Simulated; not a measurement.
Is this Ga₂O₃ structure a true minimum?

The cell was found from a structure generator's guess, not taken from experiment.

Method: DFT PBE, scalar-relativistic, plane waves, PAW. Settings: cutoff 420 eV, Γ-centred mesh 12×12×12 on the computed 5-atom cell, Gaussian smearing of 0.02 eV; no spin polarisation.

The cell below (5 atoms, space group Immm (No. 71)) is relaxed within its symmetry.

```cif
data_structure
_symmetry_space_group_name_H-M 'P 1'
_symmetry_Int_Tables_number 1
_cell_length_a 5.2504
_cell_length_b 5.2504
_cell_length_c 5.2504
_cell_angle_alpha 147.494
_cell_angle_beta 136.087
_cell_angle_gamma 55.686
_cell_volume 53.57
loop_
_atom_site_label
_atom_site_type_symbol
_atom_site_fract_x
_atom_site_fract_y
_atom_site_fract_z
_atom_site_occupancy
Ga1 Ga 0.65425 0.65425 0.00000 1
Ga2 Ga 0.34575 0.34575 0.00000 1
O1 O 0.50000 0.00000 0.50000 1
O2 O 0.19900 0.69900 0.50000 1
O3 O 0.80100 0.30100 0.50000 1
```

For the test a repeat of it with 10 atoms (edges 4.90, 4.90, 5.25 Å) was strained at random (σ = 1.5 % a component), the atoms were moved at random (σ = 0.10 Å), and all was relaxed again on a coarse 4×4×4 mesh (in the run’s order of axes) with 0.10 eV smearing, with no symmetry imposed.

Problem. Does it come back?

Solution. It returns, within 1 meV/atom of the unmoved cell on that mesh and with the same symmetry when read at 0.1 Å. No instability shows in this cell; modes of other wave vectors, which need another repeat, aren't tested.

Wall-clock times, where recorded: PBE single point (10 atoms), 6.7 s; PBE cell relaxation (2 runs, 5 to 10 atoms), 1.8 to 2.3 min each. They ran on one thread of Arm Neoverse V2. Launch command: `dft run input.yaml --threads 1 --pin off --max-ram 2560MiB --backend cpu --events-out ev --progress --plain --runs-dir out`. The times give a sense of scale, and aren't a controlled comparison. The hosts were shared, so the times are rough. The program was a development build.
